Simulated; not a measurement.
Ta2O5 at a changed volume — ¹⁸¹Ta nuclear quadrupole resonance

Cell: an entry of the Crystallography Open Database (COD), relaxed with PBE at fixed cell and then changed (volume scaled by 1.06, ions relaxed).

Space group Pccm (No. 49); a = 3.7491, b = 6.3389, c = 7.9469 Å.

| site | Wyckoff | site symmetry | x | y | z |
| --- | --- | --- | --- | --- | --- |
| Ta1 | 2b | ..2/m | 0.5000 | 0.5000 | 0.5000 |
| Ta3 | 2a | ..2/m | 0.0000 | 0.0000 | 0.5000 |
| O5 | 4q | ..m | 0.9988 | 0.6787 | 0.5000 |
| O9 | 2h | 222 | 0.5000 | 0.5000 | 0.7500 |
| O11 | 2d | ..2/m | 0.5000 | 0.0000 | 0.5000 |
| O13 | 2e | 222 | 0.0000 | 0.0000 | 0.7500 |

One atom of each set is listed.

The numbers come from a DFT calculation (PBE, plane waves and PAW, scalar-relativistic, 420 eV cutoff, Γ-centred 7×4×3 k-points, Fermi–Dirac smearing 0.02 eV).

¹⁸¹Ta: I = 7/2, Q = 3170 mb (year-2017 value). Static lattice, zero field.

Sites with a gradient: Ta1 (2 atoms; 6 O at 1.99–2.19 Å); Ta3 (2 atoms; 6 O at 1.87–2.04 Å).

Problem. The simulated spectrum has lines at 439.5, 612.0, 634.7, 666.2, 784.3, 1036, 1451 MHz. Sort them into the sets that belong together, and say which site each set most likely comes from.

Solution. For I = 7/2 and η = 0 the lines are |C_Q|/14 times 1, 2 and 3; η shifts the lowest up most. At large η the states mix, and weaker lines appear at sums of the main ones; lines under 5 % of the strongest are left out. Ta1: 666.2, 784.3, 1036, 1451 MHz (|C_Q| = 5131 MHz, η = 0.74). Ta3: 439.5, 612.0, 634.7 MHz (|C_Q| = 3290 MHz, η = 0.96).

The sites follow from the calculation. Like point charges on the first shell alone (each adding as 1/d³) would give the same order.

This high-symmetry form of Ta2O5 is unstable when cold, to bending of the straight metal–oxygen–metal chains of this idealised model. The symmetry of the cell holds that distortion back, wholly or in part, and it would change the field gradients, the more the larger the distortion. Without spin–orbit coupling the gradients at and beside Ta can be off by some per cent, at some sites by more. With these PAW files V_zz is typically within 2 to 3 % of all-electron values, but misses above 10 % occur on Ta. With a gap of 0.3 eV on this mesh, the gradients can still move by some per cent as the k-mesh gets denser. At this changed cell the PBE pressure is -5 GPa.

Time and hardware: the run behind this (14 atoms in its input) took 17 s of wall time on 4 threads of Arm Neoverse V1, with a peak memory of 0.77 GiB. The command was `dft run input.yaml --threads 4 --pin off --max-ram 8192MiB --backend cpu --events-out ev --progress --plain --runs-dir out`. The host was shared with other jobs. The program was a development build.
